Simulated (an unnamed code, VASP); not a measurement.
**C in VASP and in the unnamed code**

```
CELL_PARAMETERS angstrom
0.00000 3.28959 3.28959
3.28959 0.00000 3.28959
3.28959 3.28959 0.00000
ATOMIC_POSITIONS crystal
C 0.25000 0.25000 0.25000
C 0.88598 0.88598 0.88598
C 0.88598 0.88598 0.34205
C 0.88598 0.34205 0.88598
C 0.34205 0.88598 0.88598
C 0.65795 0.11402 0.11402
C 0.11402 0.11402 0.65795
C 0.11402 0.65795 0.11402
C 0.11402 0.11402 0.11402
C 0.75000 0.75000 0.75000
```

Alike in both runs: task single point; functional PBE; k mesh 4 × 4 × 4; occupations gaussian, width 0.1 eV; no spin polarisation.

|  | VASP | unnamed code |
| --- | --- | --- |
| version | VASP 6.6.1 | unnamed code |
| potentials or method | VASP PAW PBE potentials, release 64 (C) | scalar-relativistic, plane waves, PAW |
| plane-wave cutoff (eV) | 520 | 420 |
| valence electrons in the cell | 40 | 40 |

The unnamed code gave:

```
gap on the k mesh at the Fermi level (eV) : 2.34
least direct gap on the mesh (eV)         : 3.17
pressure (GPa)                            : 25.6
rms of the force components (eV/Å)        : 1.951
```

Task: Which values does VASP return?

Result: gap on the k mesh at the Fermi level (eV): 2.34; least direct gap on the mesh (eV): 3.16; pressure (GPa): 26.4; rms of the force components (eV/Å): 1.997.

Atom by atom the forces differ by 0.046 eV/Å (rms over components). With one functional, cell and mesh, what is left measures potentials, basis and numerics.

Caveats: so large a pressure means that the cell lies far from this level's equilibrium, or that cutoff or potentials fall short (VASP); forces of over 1 eV/Å show positions far from the minimum, so gaps and moduli don't describe the material at rest. A k mesh can miss the band edges.

Cost of the runs:

|  | VASP | unnamed code |
| --- | --- | --- |
| wall time | not given | 0.63 s |
| run on | 1 core | 1 thread |
| processor | Intel Xeon Platinum 8488C (Sapphire Rapids) | Intel Xeon 6975P-C (Granite Rapids) |
| launch command | `mpirun -np 1 vasp_std > vasp.out` | `dft run input.yaml --threads 1 --pin off --max-ram 2560MiB --backend cpu --events-out ev --progress --plain --runs-dir out` |

Each time is that of a single run on a shared host, so it is rough. A time includes anything else that the run computed. The unnamed code was a development build. These times show the scale of the cost.
